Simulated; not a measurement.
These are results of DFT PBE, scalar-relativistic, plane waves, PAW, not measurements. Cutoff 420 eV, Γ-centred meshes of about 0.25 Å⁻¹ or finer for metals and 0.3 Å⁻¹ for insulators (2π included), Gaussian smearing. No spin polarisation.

These are static total energies at zero pressure.

Compare these two cells of GeSe5, each relaxed at this level.

A.

Space group R-3m:H (No. 166). a = 7.135 Å, b = 7.135 Å, c = 10.335 Å, α = 90.00°, β = 90.00°, γ = 120.00°
| atom | site | symmetry | x | y | z |
| --- | --- | --- | --- | --- | --- |
| Ge | 3b | -3m | 0.3333 | 0.6667 | 0.1667 |
| Se | 9e | .2/m | 0.5000 | 0.5000 | 0.0000 |
| Se | 6c | 3m | 0.3333 | 0.6667 | 0.8446 |

B.

Space group P4 (No. 75). a = 5.985 Å, b = 5.985 Å, c = 6.398 Å, α = 90.00°, β = 90.00°, γ = 90.00°
| atom | site | symmetry | x | y | z |
| --- | --- | --- | --- | --- | --- |
| Ge | 1b | 4.. | 0.5000 | 0.5000 | 0.3064 |
| Se | 4d | 1 | 0.1192 | 0.2846 | 0.5172 |
| Se | 1b | 4.. | 0.5000 | 0.5000 | 0.6832 |

Question: Which would you expect to be lower, and how large is the difference?

Answer: A is lower, by 44 meV/atom. A has space group R-3m (No. 166), 25.3 Å³/atom and no gap on its mesh; B has space group P4 (No. 75), 38.2 Å³/atom and no gap. Counting Se atoms around Ge (those within 1.25 times the shortest such distance or 1.15 times the sum of covalent radii, 1.27 where that leaves under three; a plus sign parts nearer from farther groups), A has Ge 6+2 and B has Ge 1+4. A holds Se–Se nets (shortest 2.61 Å); B holds Se–Se units of three or more atoms (shortest 2.61 Å). Even the lower one lies +0.12 eV/atom against the reference forms of the elements (uncorrected), so neither is stable at this level. Both come from trial cells of a structure search.

Weakly bound directions are ill-defined at this level, which has no dispersion term (P4), and this can change margins and order among such cells. A has imaginary phonons (to 81i cm⁻¹), so it is a saddle point at this level. Other cells relaxed within their symmetry can be saddle points.

Wall time of the runs, where recorded: PBE cell relaxation (2 runs, 6 atoms), 67 s to 7.9 min each on one thread; PBE phonon run, 4.6 min on 3 threads. They ran on Arm Neoverse V2. Launch command of the longest: `dft run input.yaml --threads 1 --pin off --max-ram 2560MiB --backend cpu --events-out ev --progress --plain --runs-dir out`. This isn't a like-for-like benchmark. The hosts were shared, so the times are rough. The program was a development build.
